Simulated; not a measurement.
A relaxed cell of NiTe is given with its symmetry left out. The cell was found from a structure generator's guess, not taken from experiment.

All numbers below come from DFT PBE, scalar-relativistic, plane waves, PAW. Cutoff 420 eV, Γ-centred mesh, Gaussian smearing, no spin polarisation.

Only a and b repeat, and vacuum parts the sheet from its images along c.

```
Ni Te
1.0
     3.59117    0.00000    0.00000
     0.00000    3.59117    0.00000
     0.00000    0.00000   23.80000
Ni Te
1 1
Direct
  0.00000 0.00000 0.29412
  0.50000 0.50000 0.29412
```

Energies over the elements count from the elements' standard structures at the same level, with no fitted energy shifts.

(1) What layer group does it have?

(2) How far does it lie from the elements in energy?

(3) Is it a metal?

## Answers

(1) p4/mmm (No. 61). In-plane cell: a = 3.591 Å, b = 3.591 Å, γ = 90.0°, thickness 0.00 Å between the outermost nuclei. Ni at height 0.00 Å has 4 Te at 2.54 Å; Te at height 0.00 Å has 4 Ni at 2.54 Å.

(2) +0.45 eV/atom. The separate elements lie lower, so it is unstable against them.

(3) Yes, bands cross the Fermi level on the 16×16×1 mesh.

The last run used a 16×16×1 mesh for its 2-atom cell and Gaussian smearing of 0.10 eV. These runs have no spin–orbit coupling, which can matter for Te. The reference form of Te is held partly by dispersion forces, which this level lacks. Trial moments died out on the coarse mesh, so the last step has no spin; another magnetic start might hold. A structure relaxed within its symmetry needn't be a true minimum.

Wall time of the runs with 2 atoms in the input, where recorded: PBE single point, 22 s; PBE cell relaxation (3 runs), 27 s to 2.6 min each. They ran on one thread of Intel Xeon Platinum 8175M (Skylake/Cascade Lake). Launch command: `dft run input.yaml --threads 1 --pin off --max-ram 2048MiB --backend cpu --events-out ev --progress --plain --runs-dir out`. This isn't a like-for-like benchmark. The hosts were shared with other jobs. The program was a development build.
